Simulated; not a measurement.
**MgNi$_{2}$Sn, a slab in vacuum**

```
CELL_PARAMETERS angstrom
4.33930 0.00000 0.00000
2.16002 3.64983 0.00000
0.00000 0.00000 23.15318
ATOMIC_POSITIONS crystal
Mg 0.71360 0.69651 0.44237
Mg 0.01963 0.94656 0.59981
Sn 0.04076 0.02173 0.36712
Sn 0.36802 0.33153 0.52407
Ni 0.38849 0.33267 0.40862
Ni 0.67285 0.65983 0.55787
Ni 0.05919 0.96755 0.48139
Ni 0.34961 0.32723 0.63288
```

Method: r2SCAN, dipole correction along c with an applied field of -0.156 V/Å, collinear spin; PAW, plane waves to 500 eV, 5×5×1 (shifted by 0, 0.5, 0 steps) mesh, gaussian occupations (width 0.0111 eV), atoms fixed.

No atom carries over 0.3 μB, and the net moment is 0.72 μB a cell; the state need not be the lowest.

Task: Which element gives electrons and which takes them?

Result: Bader charges in e: Mg +1.48 to +1.58, Ni -0.81 to -0.74, Sn +0.01. In the mean Mg gives up most and Ni takes most.

Task: Describe some of the short contacts.

Result: Mg–Ni at 2.39 Å: least valence density 0.22 e/Å³ and ELF 0.09 there. Sn–Ni at 2.49 Å: least valence density 0.40 e/Å³ and ELF 0.31 there. Sn–Mg at 2.85 Å: least valence density 0.16 e/Å³ and ELF 0.13 there. Both are smooth PAW fields, read partly inside the augmentation spheres.

Task: Metal or insulator?

Result: It is a metal, with about 5.5 states/eV a cell as the mean within 0.25 eV of the Fermi level, mostly Ni d (60 %) and Sn p (21 %).

Task: Where is the largest force?

Result: The largest is on Mg2: 1.48 eV/Å, components (0.44, 1.30, 0.57). It makes 134° with the line to a nearest neighbour, Ni8 at 2.39 Å.

Origin: a slab in vacuum, so it need not be a known compound. Caveats: the exchange-correlation potential is rough where the density is thin; the k mesh is coarse if the cell is a metal; stress is the mean over slab and vacuum.

Run time: the run behind this (8 atoms in its input) needed 7.8 min on one thread (processor not recorded). The program was a development build.
